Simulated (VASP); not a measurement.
System: TlAsPd2 (copper gold prototype, strained and with displaced atoms), 4 atoms in the cell.

All numbers below come from PBE with spin–orbit coupling, plane waves, standard recommended PAW potentials in VASP.

Cutoff 326 eV; orbitals from an earlier step on the same cell; potentials Tl_d Pd As; PREC = Accurate; k-mesh 2×2×2 shifted by (0.5, 0.5, 0.5) steps; Fermi–Dirac smearing of 0.15 eV.

```
CELL_PARAMETERS angstrom
4.41501 0.04904 0.05640
0.04904 4.23658 -0.05821
0.05640 -0.05821 4.45704
ATOMIC_POSITIONS crystal
Tl 0.07633 0.02423 0.47799
Pd 0.09329 0.54361 0.99085
As 0.63940 0.05140 0.01049
Pd 0.57596 0.57967 0.48177
```

**Question.** Is the cell under compression or tension, and by how much?

**Answer.** The pressure is -9.31 GPa, so at these settings the cell is stretched and would shrink.

**Question.** Which atom feels the largest force? Give all forces.

**Answer.** Tl1, 0.373 eV/Å.

```csv
atom,Fx (eV/Å),Fy (eV/Å),Fz (eV/Å)
Tl1,0.270,0.104,0.235
Pd2,-0.038,-0.363,0.024
As3,-0.325,0.057,-0.170
Pd4,0.093,0.203,-0.090
```

VASP prints the stress at a fixed plane-wave basis, so it holds the Pulay stress of this cutoff.

The k-mesh is coarse, so these values belong to this mesh and can lie far from the converged ones. The elements were drawn onto a prototype; most such cells aren't known phases.

Time and hardware: the VASP run behind this (4 atoms in its input) took 51 s of wall time on one MPI rank (processor not recorded). Launch command: `vasp_ncl`. The host was shared, so the time is rough.
